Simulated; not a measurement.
Method: DFT PBE, scalar-relativistic, plane waves, PAW. The screen uses 420 eV, coarse Γ-centred meshes (up to 0.6 Å⁻¹ on the start cell), Gaussian smearing of 0.2 eV, tolerances of 0.08 eV/Å and 0.8 GPa and 16 steps at most, with the symmetry of each start kept. No spin polarisation. Energies are free energies per atom, good to about 0.1 eV/atom between metallic cells, end volumes are rough, and groups of ends are read at 0.1 Å.

Two trial cells of Si2Sb2Te, not yet relaxed:

A.

```cif
data_structure
_symmetry_space_group_name_H-M 'R-3m:H'
_symmetry_Int_Tables_number 166
_cell_length_a 3.9983
_cell_length_b 3.9983
_cell_length_c 29.6309
_cell_angle_alpha 90.000
_cell_angle_beta 90.000
_cell_angle_gamma 120.000
_cell_volume 410.24
loop_
_atom_site_label
_atom_site_type_symbol
_atom_site_symmetry_multiplicity
_atom_site_Wyckoff_symbol
_atom_site_fract_x
_atom_site_fract_y
_atom_site_fract_z
_atom_site_occupancy
Si1 Si 6 c 0.66667 0.33333 0.11514 1
Sb1 Sb 6 c 0.33333 0.66667 0.06729 1
Te1 Te 3 a 0.00000 0.00000 0.00000 1
```

B.

```cif
data_structure
_symmetry_space_group_name_H-M 'Cmmm'
_symmetry_Int_Tables_number 65
_cell_length_a 3.8393
_cell_length_b 14.5018
_cell_length_c 3.8406
_cell_angle_alpha 90.000
_cell_angle_beta 90.000
_cell_angle_gamma 90.000
_cell_volume 213.83
loop_
_atom_site_label
_atom_site_type_symbol
_atom_site_symmetry_multiplicity
_atom_site_Wyckoff_symbol
_atom_site_fract_x
_atom_site_fract_y
_atom_site_fract_z
_atom_site_occupancy
Si1 Si 4 j 0.50000 0.85186 0.50000 1
Sb1 Sb 4 i 0.50000 0.70505 0.00000 1
Te1 Te 2 a 0.00000 0.00000 0.00000 1
```

Question: Does the order of the two change on relaxation?

Answer: As given, A is lower by 1.13 eV/atom. Relaxed, A is lower by 0.28 eV/atom, so the order holds. A goes from R-3m at 27.3 Å³/atom to R-3m at 24.0 Å³/atom and gains 0.37 eV/atom. B goes from Cmmm at 21.4 Å³/atom to Cmmm at 24.2 Å³/atom and gains 1.22 eV/atom. The closest pair in A goes from Si–Sb at 2.71 Å to Si–Si at 2.57 Å. The closest pair in B goes from Sb–Sb at 2.32 Å to Si–Sb at 2.89 Å. At the end: counting all near atoms (for each partner element, those within 1.25 times its shortest distance or 1.15 times the sum of covalent radii, where it is the nearest in units of that sum or under 1.3; the shortest distance is added where it is long for a bond), A has Si 6, Sb 6, Te 6 and B has Si 8, Sb 11, Te 14 from 3.2 Å.

These runs have no spin–orbit coupling, which can matter for Sb and Te.

Run times: of two of the runs behind this (PBE cell relaxation; inputs of 5 atoms), the shorter took 23 s of wall time and the longer 43 s, on one thread of Intel Xeon 6975P-C (Granite Rapids). Launch command: `dft run input.yaml --threads 1 --pin off --max-ram 2560MiB --backend cpu --events-out ev --progress --plain --runs-dir out`. The hosts were shared with other jobs. The program was a development build.
